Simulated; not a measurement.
All numbers below come from DFT PBE, scalar-relativistic, plane waves, PAW. All cells share a 420 eV cutoff and Γ-centred k meshes spaced at most about 0.3 Å⁻¹ (about 0.25 or finer for metals, 2π included). No spin polarisation.

These are static total energies at zero pressure.

**Question.** Order these relaxed structures of Hf2TiN3 by energy, lowest first, with the energy over the lowest of them.
A.

```
Hf Ti N
1.0
     3.16399    0.00000    0.00000
    -1.58199    2.74009    0.00000
     0.00000    0.00000    7.67369
Hf Ti N
2 1 3
Direct
  0.33333 0.66667 0.67576
  0.66667 0.33333 0.32424
  0.00000 0.00000 0.00000
  0.66667 0.33333 0.84226
  0.00000 0.00000 0.50000
  0.33333 0.66667 0.15774
```

B.

```
Hf Ti N
1.0
     5.36247    0.00000    0.00000
    -2.68124    4.64404    0.00000
     0.00000    0.00000    5.35275
Hf Ti N
4 2 6
Direct
  0.00000 0.00000 0.50000
  0.33512 0.33512 0.00000
  0.00000 0.66488 0.00000
  0.66488 0.00000 0.00000
  0.66667 0.33333 0.50000
  0.33333 0.66667 0.50000
  0.33778 0.00000 0.74420
  0.00000 0.33778 0.74420
  0.66222 0.66222 0.74420
  0.33778 0.00000 0.25581
  0.00000 0.33778 0.25581
  0.66222 0.66222 0.25581
```

**Answer.** A (0 meV/atom), B (61 meV/atom). Forms: A P-3m1; B P-62m. Counting N atoms around Hf and Ti (those within 1.25 times the shortest such distance or 1.15 times the sum of covalent radii, 1.27 where that leaves under three): A has Hf 6, Ti 6; B has Hf 6, Ti 6. Both come from invented guesses. Shaken at random and relaxed again, A came back. The lowest form computed isn't among them: it has Hf and Ti ordered on rock salt sites, space group I4/mmm (No. 139), 11.2 Å³/atom and lies 7 meV/atom below the best shown.

Spin–orbit coupling, which can matter for Hf, is left out. A magnetic state wasn't ruled out in cells without spin, among them P-3m1. Cells without such a test can be saddle points. Some structure types and database cells were kept out of the candidates from the start, so a known form may be missing.
